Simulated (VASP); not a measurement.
Write the native input for VASP 6.6.1 that does the following.

```
Task                   : single point
Functional             : revPBE
Potentials or basis    : VASP PAW PBE potentials, release 64 (Ni)
Cutoff                 : 520 eV
k mesh                 : 12 × 12 × 17
Occupations            : fermi-dirac, width 0.1 eV
Spin                   : no spin polarisation
Dipole correction      : no
Further INCAR settings : ALGO = Fast; EDIFF = 1e-07; NBANDS = 22
```

The structure of Ni lies in POSCAR:

```
Ni
1.0
    4.0211115337      0.0000000000      0.0000000000
   -2.0105557668      3.4823847396      0.0000000000
    0.0000000000      0.0000000000      2.4201954129
Ni
3
Direct
    0.0000000000      1.0000000000      0.0000000000
    0.3333333333      0.6666666667      0.5000000000
    0.6666666667      0.3333333333      0.5000000000
```

This isn't the form of Ni at room conditions, which is fcc.

These files were run (other wordings do the same):

INCAR

```
  PREC = Accurate
  ENCUT = 520
  EDIFF = 1E-7
  ISMEAR = -1
  SIGMA = 0.1
  LREAL = F
  LASPH = T
  NELM = 80
  ALGO = Fast
  ISIF = 2
  LWAVE = F
  LCHARG = T
  GGA = RE
  LELF = T
  LVHAR = T
  NBANDS = 22
```

KPOINTS

```
Automatic mesh
0
Gamma
  12 12 17
```

Potentials or basis: VASP PAW PBE potentials, release 64 (Ni).

Command:

```bash
$ cat potpaw_PBE.64/Ni/POTCAR > POTCAR
$ mpirun -np 1 vasp_std > vasp.out
```

It gave:

| Property | Result |
| --- | --- |
| Pressure | 0.1 GPa |
| Band gap on the k mesh | none (metal or under the smearing width) |

Caveat: the PAW data sets were made with another functional, which shifts forces and pressure a little; the run has no spin polarisation.

Run time: 2.3 min on 1 thread of Intel(R) Xeon(R) Platinum 8559C (Emerald Rapids), with other jobs on the host, peak memory 0.21 GiB.
